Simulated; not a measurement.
## Pb started at a second open point in rocksalt PbS, 65 atoms, charge 0

All numbers come from an electronic-structure code (PAW, plane waves, no spin–orbit coupling) at the single k point (¼, ¼, ¼) without its symmetry partners. The atoms were relaxed with PBEsol in a fixed cell; other functionals are single points on those atoms unless said otherwise. The valence top and gap of the host come from its small cell on a dense mesh, with the band extrema sought between the mesh points, lined up by the mean potential, PBEsol gap 0.19 eV, HSE06 gap 0.71 eV, r²SCAN gap 0.55 eV.

Relaxed structure:

```
S Pb
1.0
    11.80000    0.00000    0.00000
     0.00000   11.80000    0.00000
     0.00000    0.00000   11.80000
S Pb
32 33
Direct
  0.24771 0.99705 0.99919
  0.24658 0.00622 0.49932
  0.24655 0.49723 0.00806
  0.23413 0.51881 0.52043
  0.74791 0.99847 0.00075
  0.74858 0.98947 0.50057
  0.74881 0.49845 0.99170
  0.76200 0.47736 0.47960
  0.99720 0.24753 0.99919
  0.00637 0.24647 0.49932
  0.99861 0.74775 0.00076
  0.98961 0.74848 0.50059
  0.49739 0.24642 0.00804
  0.51895 0.23402 0.52045
  0.49859 0.74867 0.99173
  0.47753 0.76189 0.47957
  0.99719 0.99706 0.24986
  0.99860 0.99844 0.74997
  0.00596 0.49698 0.24860
  0.98985 0.49839 0.75092
  0.49708 0.00589 0.24860
  0.49855 0.98968 0.75089
  0.51858 0.51844 0.23631
  0.47767 0.47751 0.76453
  0.24420 0.24409 0.24594
  0.24618 0.24603 0.74967
  0.24623 0.74739 0.24821
  0.24829 0.74935 0.75145
  0.74752 0.24609 0.24823
  0.74950 0.24813 0.75144
  0.74934 0.74926 0.25034
  0.75183 0.75168 0.75374
  0.99793 0.99782 0.99993
  0.99756 0.99744 0.49995
  0.99758 0.49798 0.99974
  0.99807 0.49776 0.49993
  0.49807 0.99746 0.99975
  0.49792 0.99796 0.49993
  0.49781 0.49765 0.00014
  0.56787 0.56775 0.57014
  0.24607 0.24596 0.00120
  0.24109 0.24095 0.50284
  0.24793 0.74789 0.99980
  0.24303 0.75276 0.49977
  0.74801 0.24782 0.99982
  0.75289 0.24286 0.49983
  0.74968 0.74957 0.99874
  0.75397 0.75381 0.49771
  0.24602 0.99916 0.24816
  0.24799 0.99786 0.75000
  0.24105 0.50018 0.24308
  0.24308 0.49794 0.75460
  0.74809 0.99775 0.25016
  0.74977 0.99659 0.75175
  0.75282 0.49776 0.24532
  0.75413 0.49517 0.75609
  0.99931 0.24586 0.24816
  0.99799 0.24788 0.75002
  0.99792 0.74793 0.25016
  0.99673 0.74965 0.75172
  0.50035 0.24094 0.24308
  0.49804 0.24295 0.75463
  0.49801 0.75263 0.24529
  0.49529 0.75397 0.75611
  0.42629 0.42614 0.42863
```

Chemical potentials μ are those of reference phases of the elements at zero temperature by the same functional (the usual solids, diamond for C, grey Sn, and the molecules H2, N2, O2, F2, Cl2, Br2 and S8).

```
functional  E(defect) − E(host) − Σ nμ + q·E_VBM (eV)  monopole (eV)  alignment (eV)  formation energy at E_F = VBM (eV)  moment (μB)            wall time, shared host
    PBEsol                                       3.16           0.00            0.00                                3.16  0 (no spin)  50 s on NVIDIA H100 (relaxation)
```

Estimate the formation energy and moment that HSE06 gives on these atoms.

3.73 eV at E_F = VBM, moment 0 (no spin). r²SCAN gives 3.67 eV.

HSE06 one-electron levels near the gap (the ten most localised at most), from the host's valence top:

| level (eV) | spin | filling | atoms sharing it | element of the atom with most weight |
| --- | --- | --- | --- | --- |
| -0.23 | both | 2.00 | 26.4 | spread |
| 0.35 | both | 2.00 | 10.9 | Pb |

r²SCAN one-electron levels near the gap (the ten most localised at most), from the host's valence top:

| level (eV) | spin | filling | atoms sharing it | element of the atom with most weight |
| --- | --- | --- | --- | --- |
| -0.17 | both | 2.00 | 27.0 | spread |
| 0.36 | both | 2.00 | 11.2 | Pb |

The charge may sit partly in a band of the host, at the cell's one k point and not at the band edge; then the formation energy is too high and the charge correction doesn't apply as it stands.

All elements are taken at their own reference at once; growth conditions shift these energies, within the limits that competing phases set.

One k point and a cell of this size can leave errors of several tenths of an eV in such numbers.
